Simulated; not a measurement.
N started on an O site next to H started midway between two neighbours in α-quartz SiO2, 73 atoms, charge 0

All numbers come from an electronic-structure code (PAW, plane waves, no spin–orbit coupling) at the single k point (¼, ¼, ¼) without its symmetry partners. The atoms were relaxed with PBEsol in a fixed cell; other functionals are single points on those atoms unless said otherwise. The valence top and gap of the host come from its small cell on a dense mesh, with the band extrema sought between the mesh points, lined up by the mean potential, PBEsol gap 5.72 eV, HSE06 gap 7.67 eV.

Relaxed structure:

```
CELL_PARAMETERS angstrom
9.90164 0.00000 0.00000
-4.95082 8.57507 0.00000
0.00000 0.00000 10.88588
ATOMIC_POSITIONS crystal
Si 0.23236 0.99874 0.17006
Si 0.23645 0.00236 0.66655
Si 0.23036 0.49519 0.16652
Si 0.22782 0.50072 0.66941
Si 0.73091 0.99614 0.16842
Si 0.73178 0.99801 0.66679
Si 0.73800 0.49639 0.16300
Si 0.73545 0.49849 0.66751
Si 0.99581 0.23085 0.33467
Si 0.99853 0.23070 0.83361
Si 0.99601 0.73284 0.33338
Si 0.00047 0.73743 0.83263
Si 0.50065 0.23643 0.33185
Si 0.50043 0.23420 0.83538
Si 0.49373 0.73001 0.33506
Si 0.49643 0.73388 0.83497
Si 0.26313 0.26169 0.99979
Si 0.26241 0.26811 0.50036
Si 0.26340 0.76432 0.00307
Si 0.26070 0.76420 0.50203
Si 0.76437 0.26038 0.00158
Si 0.76059 0.26130 0.49929
Si 0.76171 0.76201 0.99930
Si 0.76006 0.76156 0.50058
O 0.20302 0.12978 0.10655
O 0.20822 0.13557 0.60676
O 0.20177 0.62891 0.10726
O 0.19971 0.63549 0.61146
O 0.70180 0.12981 0.10967
O 0.70302 0.13162 0.60796
O 0.70705 0.62904 0.10480
O 0.70385 0.63041 0.60774
O 0.35777 0.07268 0.28139
O 0.36711 0.07322 0.77433
O 0.36159 0.56883 0.27389
O 0.36155 0.57296 0.77492
O 0.86244 0.06848 0.27515
O 0.86673 0.06978 0.77121
O 0.86374 0.56963 0.27424
O 0.86995 0.57443 0.77189
O 0.42689 0.29161 0.94275
O 0.42122 0.78763 0.44279
O 0.42545 0.79277 0.94331
O 0.92373 0.29139 0.44091
O 0.92469 0.28219 0.94439
O 0.92106 0.79124 0.43898
O 0.92420 0.79493 0.93772
O 0.12599 0.19950 0.39625
O 0.13483 0.20391 0.89000
O 0.12960 0.70592 0.39471
O 0.13358 0.71070 0.89518
O 0.63099 0.20085 0.39082
O 0.63316 0.20396 0.89447
O 0.62335 0.69495 0.39621
O 0.62880 0.70263 0.89333
O 0.06909 0.36135 0.22666
O 0.06701 0.36708 0.73033
O 0.06833 0.86339 0.22583
O 0.07383 0.86860 0.72550
O 0.57629 0.35643 0.21668
O 0.57490 0.36752 0.73012
O 0.56972 0.86249 0.22942
O 0.57054 0.86601 0.72844
O 0.28967 0.42316 0.05933
O 0.28197 0.42741 0.56018
O 0.29556 0.92586 0.06631
O 0.29435 0.92909 0.55915
O 0.80236 0.42777 0.05699
O 0.78952 0.42398 0.55859
O 0.78775 0.92222 0.06088
O 0.78603 0.92320 0.55787
N 0.43846 0.32038 0.43699
H 0.50874 0.43953 0.43971
```

Chemical potentials μ are those of reference phases of the elements at zero temperature by the same functional (the usual solids, diamond for C, grey Sn, and the molecules H2, N2, O2, F2, Cl2, Br2 and S8).

```tsv
functional	E(defect) − E(host) − Σ nμ + q·E_VBM (eV)	monopole (eV)	alignment (eV)	formation energy at E_F = VBM (eV)	moment (μB)	wall time, shared host
PBEsol	2.40	0.00	0.00	2.40	0 (no spin)	31 s on NVIDIA H100 (relaxation)
HSE06	2.62	0.00	0.00	2.62	0 (no spin)	26 s on NVIDIA H100
```

HSE06 one-electron levels near the gap (the ten most localised at most), from the host's valence top:

| level (eV) | spin | filling | atoms sharing it | element of the atom with most weight |
| --- | --- | --- | --- | --- |
| -0.29 | both | 2.00 | 26.9 | spread |
| -0.24 | both | 2.00 | 36.5 | spread |
| -0.17 | both | 2.00 | 31.0 | spread |
| -0.15 | both | 2.00 | 35.5 | spread |
| -0.09 | both | 2.00 | 33.0 | spread |
| -0.09 | both | 2.00 | 33.9 | spread |
| -0.07 | both | 2.00 | 29.4 | spread |
| -0.04 | both | 2.00 | 38.4 | spread |
| 1.08 | both | 2.00 | 2.5 | N |

All elements are taken at their own reference at once; growth conditions shift these energies, within the limits that competing phases set.

One k point and a cell of this size can leave errors of several tenths of an eV in such numbers.

The relaxed coordinates show that hydrogen has left its midway starting position and bonded to nitrogen, giving a nearly planar Si–NH–Si bridge in place of Si–O–Si. The NH group is isoelectronic with oxygen: hydrogen supplies the electron that substitutional nitrogen lacks, so the neutral centre has a filled lone pair and no empty gap level is listed. That lone pair is the localised state at 1.08 eV, low in the HSE06 gap. It lies above the oxygen-derived valence top because nitrogen is less electronegative and binds its 2p electrons less tightly; its near-planar bonding suggests mostly p character perpendicular to the bridge.

The positive formation energy, 2.62 eV in HSE06, probably reflects the cost of replacing strong Si–O bonds and breaking the very stable N2 molecule, only partly repaid by the Si–N and N–H bonds. The occupied level makes the bridge a plausible hole trap, but neither a donor transition level nor the binding of hydrogen to substitutional nitrogen follows from this neutral state alone.
